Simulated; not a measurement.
The calculation used an electronic-structure code, DFT PBE, scalar-relativistic, plane waves, PAW. All cells share a 420 eV cutoff and Γ-centred k meshes spaced at most about 0.3 Å⁻¹ (about 0.25 or finer for metals, 2π included). Spin is collinear.

Each guess is relaxed in cell and atoms at zero pressure, on a coarse mesh first where it starts far from rest and then on a converged one. The steps can't lower the symmetry of the start, but it can rise. Energies are static (0 K, no zero-point motion).

Two unrelaxed guesses for AlCoC₄N₄:

Guess 1. (collinear spin from parallel moments)

```xyz
10
Lattice="5.8341 0.0000 0.0000 0.0000 5.8341 0.0000 0.0000 0.0000 5.8341" Properties=species:S:1:pos:R:3 pbc="T T T"
Al    0.0000    0.0000    0.0000
Co    2.9171    2.9171    2.9171
C     1.0825    1.0825    1.0825
C     1.0825    4.7516    4.7516
C     4.7516    1.0825    4.7516
C     4.7516    4.7516    1.0825
N     1.7581    1.7581    1.7581
N     1.7581    4.0761    4.0761
N     4.0761    1.7581    4.0761
N     4.0761    4.0761    1.7581
```

Guess 2. (collinear spin from parallel moments)

```xyz
10
Lattice="5.8307 0.0000 0.0000 0.0000 5.8307 0.0000 0.0000 0.0000 5.8307" Properties=species:S:1:pos:R:3 pbc="T T T"
Al    2.9153    2.9153    2.9153
Co    0.0000    0.0000    0.0000
C     1.1068    1.1068    1.1068
C     1.1068    4.7239    4.7239
C     4.7239    1.1068    4.7239
C     4.7239    4.7239    1.1068
N     1.7823    1.7823    1.7823
N     1.7823    4.0484    4.0484
N     4.0484    1.7823    4.0484
N     4.0484    4.0484    1.7823
```

Problem. Where do they end, and which end is lower?

Solution. Guess 2 ends lower, by 182 meV/atom. Guess 1: P-43m at 19.9 Å³/atom → P-43m at 19.7 Å³/atom; Guess 2: P-43m at 19.8 Å³/atom → P-43m at 18.1 Å³/atom. The shortest distance is 1.17 Å (C–N) in the end of guess 1 and 1.18 Å (C–N) in the end of guess 2. End of guess 1. Conventional cell: a = 5.815 Å. Al is surrounded by 4 C at 1.97 Å; around Co lie 4 N at 1.90 Å; C has 1 N at 1.17 Å and 1 Al at 1.97 Å; N has 1 C at 1.17 Å and 1 Co at 1.90 Å. End of guess 2. Conventional cell: a = 5.652 Å. Al has 4 N at 1.84 Å; Co has 4 C at 1.87 Å; C has 1 N at 1.18 Å and 1 Co at 1.87 Å; around N lie 1 C at 1.18 Å and 1 Al at 1.84 Å.

Ends held by symmetry can be saddle points. Even the lowest of the cells shown lies +0.10 eV/atom against the elements. In such compounds of Co a zero gap at this level may well be an artefact, since no Hubbard U is applied. The magnetic state reached may not be the lowest. Some candidate types were left out of the draw beforehand, so a known form may be missing.
